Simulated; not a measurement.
N-14 nuclear quadrupole resonance in Ta5N6 under strain

Cell: a COD entry, relaxed with PBE at fixed cell and then changed (z stretched by 2 %, ions relaxed).

```
Ta N
1.0
     5.17600    0.00000    0.00000
    -2.58800    4.48255    0.00000
     0.00000    0.00000   10.56006
Ta N
10 12
Direct
  0.33333 0.66667 0.00000
  0.66667 0.33333 0.50000
  0.66667 0.33333 0.00000
  0.33333 0.66667 0.50000
  0.32481 0.00000 0.25000
  0.32481 0.32481 0.75000
  0.00000 0.32481 0.25000
  0.67519 0.00000 0.75000
  0.67519 0.67519 0.25000
  0.00000 0.67519 0.75000
  0.33967 0.00000 0.62221
  0.33967 0.33967 0.12221
  0.00000 0.33967 0.62221
  0.66033 0.00000 0.12221
  0.66033 0.66033 0.62221
  0.00000 0.66033 0.12221
  0.00000 0.66033 0.37779
  0.66033 0.66033 0.87779
  0.66033 0.00000 0.37779
  0.00000 0.33967 0.87779
  0.33967 0.33967 0.37779
  0.33967 0.00000 0.87779
```

Atom numbers follow the list; atoms alike are taken as one site, whose name carries the number of the first.

Level of theory: DFT, PBE, plane waves and PAW, scalar-relativistic, 420 eV cutoff, Γ-centred 8×8×4 k-points, Fermi–Dirac smearing 0.05 eV.

N-14: I = 1, Q = 20.44 mb (year-2017 value). Static lattice, zero field.

(1) At which frequencies do the N-14 NQR lines lie?

Answers

(1) For I = 1 the lines are ν± = (3/4)|C_Q|(1 ± η/3) and ν₀ = |C_Q|η/2.

```
site                      atoms  V_zz (10²¹ V/m²)  C_Q (MHz)     η  line frequencies (MHz)
   N  11, 12, 13, 14, 15, 16, …              0.62      0.307  0.66     0.101, 0.179, 0.281
```

The run finds no gap above 0.1 eV (a metal, or nearly one), so the gradients can move by 10 % or more with the k-mesh. Without spin–orbit coupling the gradients at and beside Ta can be off by some per cent, at some sites by more.

The run behind this (22 atoms in its input) took 17 s of wall time on 4 threads of AMD EPYC 9R45 (Zen 5), with a peak memory of 1.4 GiB. The command was `dft run input.yaml --threads 4 --pin off --max-ram 8192MiB --backend cpu --events-out ev --progress --plain --runs-dir out`. The host was shared, and the program was a development build.
